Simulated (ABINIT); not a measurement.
TiO:

```
Ti O
1.0
     3.00939    0.00000    0.00000
     0.00000    3.00939    0.00000
     0.00000    0.00000    3.68042
Ti O
1 1
Direct
  0.00000 0.00000 0.00000
  0.00000 0.00000 0.50000
```

The cell was built by a generator and needn't be a form met in nature.

Base run:

* Program: ABINIT 10.8.3 (patched build)
* Functional: WC
* Potentials or basis: JTH PAW PBE v2.0
* Cutoff: 762 eV
* k mesh: 9 × 9 × 7
* Occupations: fermi-dirac, width 0.05 eV
* Spin: no spin polarisation

Its results: band gap on the k mesh none (metal or under the smearing width); pressure -3.6 GPa.

Task: The run is repeated on the same cell with these changes: functional from WC to BLYP. What comes out?

Result: Band gap on the k mesh none (metal or under the smearing width); pressure 2.9 GPa.

BLYP binds less tightly than WC, so the same cell stands under more pressure.

Caveats: the PAW data sets were made with another functional, which shifts forces and pressure a little; semilocal functionals often make such compounds metallic where correlation or magnetic order opens a gap, which also shifts bond lengths.

Not every run made on this cell is shown here.

Wall-clock times with 2 atoms in the input: WC single point, 52 s; BLYP single point, 56 s. They ran on one thread of Intel Xeon Platinum 8488C (Sapphire Rapids). Launch command: `abinit run.abi > log 2>&1`. This isn't a like-for-like benchmark. The hosts were shared with other jobs, which can slow a run.
